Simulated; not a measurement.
Computed with an electronic-structure code, DFT PBE, scalar-relativistic, plane waves, PAW. Several structures of CoW₂ were relaxed, and the powder pattern of one of them was computed from 10° to 70° in 2θ (λ = 1.5406 Å; lines under 1 % are left out).

Cu Kα1 powder pattern (kinematic, no thermal factors).
| 2θ (°) | relative intensity |
| --- | --- |
| 13.33 | 13 |
| 26.85 | 16 |
| 37.71 | 25 |
| 38.34 | 15 |
| 40.17 | 2 |
| 40.76 | 24 |
| 43.07 | 100 |
| 46.90 | 6 |
| 56.73 | 14 |
| 62.55 | 11 |
| 68.08 | 18 |
| 69.73 | 1 |

**Question.** Which structure gives it?
A. Space group P6/mmm (No. 191), hexagonal, a = 4.435 Å, c = 2.621 Å. Co is surrounded by 2 Co at 2.62 Å and 12 W at 2.88 Å; around W lie 5 W at 2.56–2.62 Å and 6 Co at 2.88 Å.
B. Space group P-3m1 (No. 164), trigonal, a = 2.740 Å, c = 6.742 Å. Around Co lie 6 W at 2.65 Å and 6 Co at 2.74 Å; around W lie 3 Co at 2.65 Å, 6 W at 2.74 Å and 3 W at 2.95 Å.
C. Space group P6_3/mmc (No. 194), hexagonal, a = 2.752 Å, c = 13.272 Å. Co is surrounded by 6 W at 2.62 Å and 6 Co at 2.75 Å; W is surrounded by 3 Co at 2.62 Å, 6 W at 2.75 Å and 3 W at 2.94 Å.

**Answer.** C. Its strongest line, at 2θ = 43.07°, has d = λ/(2 sin θ) = 2.098 Å and is the (1 0 3) reflection of the conventional P6_3/mmc cell with a = 2.752 Å, c = 13.272 Å. The others have their strongest lines at 40.7° (A); 40.3° (B).

The cells needn't be stable.
